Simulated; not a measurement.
## Equation of state of niobium, dhcp

Method: DFT, RPBE, plane waves (420 eV) with PAW, scalar-relativistic. (PAW data from PBE, frozen cores regenerated.)

The cell is scaled uniformly from the relaxed one, with fractional coordinates and shape fixed. Energies are extrapolated to zero smearing, pressures are those at the given smearing. Magnetic state: spin not included.

```csv
V (Å³/atom),E − E₀ (meV/atom),P (GPa)
16.737,158.6,24.98
17.497,65.1,15.02
18.258,14.7,6.80
19.019,0.0,0.01
19.780,14.7,-5.59
20.540,53.8,-10.22
21.301,112.8,-14.03
```

Problem. Fit a third-order Birch-Murnaghan equation.

Solution. V₀ = 18.99 Å³/atom, B₀ = 155 GPa, B₀′ = 3.8.

Cost: 7 timed runs behind this (RPBE equation of state) needed 4 to 7.1 s of wall time each (median 6.2 s), on 2 threads of Intel Xeon Platinum 8488C (Sapphire Rapids). Shared hosts; development build.
